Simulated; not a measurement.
Level of theory: DFT PBE, scalar-relativistic, plane waves, PAW. Settings: cutoff 420 eV, Γ-centred meshes spaced at most about 0.3 Å⁻¹, and about 0.25 Å⁻¹ or finer for metals (2π included), Gaussian smearing. No spin polarisation.

All energies are static (0 K, no zero-point motion).

Compare these two cells of ZrCdF₄, each relaxed at this level.

1.

```
CELL_PARAMETERS angstrom
0.00000 3.32061 3.32061
3.32061 0.00000 3.32061
3.32061 3.32061 0.00000
ATOMIC_POSITIONS crystal
Zr 0.00000 0.00000 0.00000
Cd 0.25000 0.25000 0.25000
F 0.62568 0.62568 0.62568
F 0.62568 0.12295 0.62568
F 0.62568 0.62568 0.12295
F 0.12295 0.62568 0.62568
```

2.

```
CELL_PARAMETERS angstrom
3.99902 0.00000 0.00000
0.00000 3.99902 0.00000
0.00000 0.00000 7.28224
ATOMIC_POSITIONS crystal
Zr 0.50000 0.50000 0.50000
Cd 0.00000 0.00000 0.00000
F 0.00000 0.00000 0.66467
F 0.50000 0.00000 0.00000
F 0.00000 0.50000 0.00000
F 0.00000 0.00000 0.33533
```

Question: Which form is favoured at zero pressure, and by what margin per atom?

Answer: Cell 2 is lower, by 44 meV/atom. Cell 1 has space group F-43m (No. 216), 12.2 Å³/atom and a gap of 0.60 eV on its mesh; cell 2 has space group P4/mmm (No. 123), 19.4 Å³/atom and no gap. Counting F atoms around Cd and Zr (those within 1.25 times the shortest such distance or 1.15 times the sum of covalent radii; a plus sign parts nearer from farther groups; the shortest distance is added where it is long for a bond), cell 1 has Zr 12 from 2.8 Å, Cd 12 from 2.8 Å and cell 2 has Zr 8 from 3.1 Å, Cd 4+2. The lower one is the more open, so pressure narrows the difference. In cell 1, around Zr lie 12 F at 2.75 Å and 4 Cd at 2.88 Å; Cd has 12 F at 2.75 Å and 4 Zr at 2.88 Å; around F lie 6 F at 2.34–2.36 Å, 3 Zr at 2.75 Å and 3 Cd at 2.75 Å. In cell 2, Zr has 8 F at 3.07 Å; around Cd lie 4 F at 2.00 Å and 2 F at 2.44 Å; F on a site of symmetry 4mm has 1 F at 2.40 Å, 1 Cd at 2.44 Å, 4 Zr at 3.07 Å and 4 F at 3.16 Å; 1 more site not described. Both come from invented guesses.

Kohn–Sham gaps at this level usually fall short of measured ones. Cells relaxed within their symmetry can be saddle points.
